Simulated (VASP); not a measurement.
# C: RPA pressure from two volumes

C, Fd-3m (no. 227), 2 atoms in the cell. PBE, RPA total energies; PAW potentials C_GW (PBE set).

k mesh of the exchange step: 10 × 10 × 10; Volumes (share of the given one): 0.97, 1.03; Procedure: DFT and exact exchange, then all-in-one ACFDT.

## Input

INCAR.step1:
```
SYSTEM = C
  ALGO = Normal
  EDIFF = 1E-8
  ENCUT = 600
  GGA = PE
  ISMEAR = 0
  KPAR = 8
  LASPH = .TRUE.
  LCHARG = .FALSE.
  LREAL = .FALSE.
  LWAVE = .TRUE.
  PREC = Accurate
  SIGMA = 0.05
```

INCAR.step2, as INCAR.step1 but for:
```
- ALGO = Normal
- LWAVE = .TRUE.
+ AEXX = 1.0
+ AGGAC = 0.0
+ ALDAC = 0.0
+ ALGO = Eigenval
+ HFRCUT = -1
+ LHFCALC = .TRUE.
+ LWAVE = .FALSE.
+ NELM = 1
+ PRECFOCK = Normal
```

INCAR.step3:
```
SYSTEM = C
  ALGO = ACFDT
  EDIFF = 1E-8
  ENCUT = 600
  GGA = PE
  ISMEAR = 0
  LASPH = .TRUE.
  LCHARG = .FALSE.
  LOPTICS = .TRUE.
  LREAL = .FALSE.
  LWAVE = .FALSE.
  NOMEGA = 16
  PREC = Accurate
  PRECFOCK = Normal
  SIGMA = 0.05
```

KPOINTS.step1:
```
Automatic mesh
0
Gamma
  10 10 10
  0 0 0
```

KPOINTS.step3:
```
Automatic mesh
0
Gamma
  6 6 6
  0 0 0
```

POSCAR.step1:
```
C
1.0
    0.0000000000      1.7653549299      1.7653549299
    1.7653549299      0.0000000000      1.7653549299
    1.7653549299      1.7653549299      0.0000000000
C
2
Direct
    0.7500000000      0.7500000000      0.7500000000
    0.5000000000      0.5000000000      0.5000000000
```

POSCAR.step4:
```
C
1.0
    0.0000000000      1.8010282771      1.8010282771
    1.8010282771      0.0000000000      1.8010282771
    1.8010282771      1.8010282771      0.0000000000
C
2
Direct
    0.7500000000      0.7500000000      0.7500000000
    0.5000000000      0.5000000000      0.5000000000
```

Commands (each step's output is kept before the next begins):
```
cat potpaw_PBE.64/C_GW/POTCAR > POTCAR
cp INCAR.step1 INCAR
cp KPOINTS.step1 KPOINTS
cp POSCAR.step1 POSCAR
mpirun -np 8 vasp_std > vasp.out
cp INCAR.step2 INCAR
mpirun -np 8 vasp_std > vasp.out
rm WAVECAR CHG
cp INCAR.step3 INCAR
cp KPOINTS.step3 KPOINTS
mpirun -np 8 vasp_std > vasp.out
rm WAVECAR CHG WAVEDER
cp INCAR.step1 INCAR
cp KPOINTS.step1 KPOINTS
cp POSCAR.step4 POSCAR
mpirun -np 8 vasp_std > vasp.out
cp INCAR.step2 INCAR
mpirun -np 8 vasp_std > vasp.out
rm WAVECAR CHG
cp INCAR.step3 INCAR
cp KPOINTS.step3 KPOINTS
mpirun -np 8 vasp_std > vasp.out
```

## Result

- RPA pressure (GPa): 1.7
- Volumes (Å³/atom): 5.502, 5.842
- Energy, smaller less larger volume (meV/atom): 3.6
- Pressure with exact exchange and no correlation (GPa): -9.7
- Pressure from correlation alone (GPa): 11.4
- Pressure in PBE (GPa): 2.1

The pressure is the energy difference between the two volumes (0.97 and 1.03 of the given one) over their difference.

VASP 6.6.1 took 464 s on 8 cores (Intel Xeon 6975P-C (Granite Rapids)), a shared host.
